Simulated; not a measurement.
# ZrTi2C3: balancing the decomposition

These are results of an electronic-structure code, DFT PBE, scalar-relativistic, plane waves, PAW, not measurements. Settings: cutoff 420 eV, Γ-centred meshes spaced at most about 0.3 Å⁻¹, and about 0.25 Å⁻¹ or finer for metals (2π included), Gaussian smearing. No spin polarisation.

The zero of energy is the elements' standard structures at the same level; no fitted shifts are applied.

Temperature and zero-point effects are left out. The reference form of C is held partly by dispersion forces, which this level lacks.

A trial structure of ZrTi2C3 (reached from: Zr and Ti ordered on rock salt sites; relaxed: space group I4/mmm (No. 139), a = 3.176 Å, c = 13.373 Å) has a formation energy of -0.762 eV/atom. At its composition the lowest mixture among the elements and 10 reference phases computed alike (others may be missing) consists of these:

| phase | source | ΔE_f (eV/atom) |
| --- | --- | --- |
| TiC (Fm-3m) | textbook type | -0.831 |
| ZrC (Fm-3m) | textbook type | -0.858 |

Task: Write the balanced decomposition and find its energy per atom, per formula unit and per mole of formula units.

Result: Balancing Zr, Ti and C gives ZrTi2C3 → 2 TiC + ZrC. The left side holds 6 atoms, and the products take 4/6 (TiC) and 2/6 (ZrC) of them. The mixture therefore lies at 4/6 × (-0.831) + 2/6 × (-0.858) = -0.840 eV/atom. The reaction energy is -0.840 − (-0.762) = -0.078 eV/atom. Times 6 atoms that is -0.468 eV per ZrTi2C3, and times 96.485 it is -45 kJ per mole of ZrTi2C3. Decomposition is downhill, so the trial structure is unstable against this mixture.
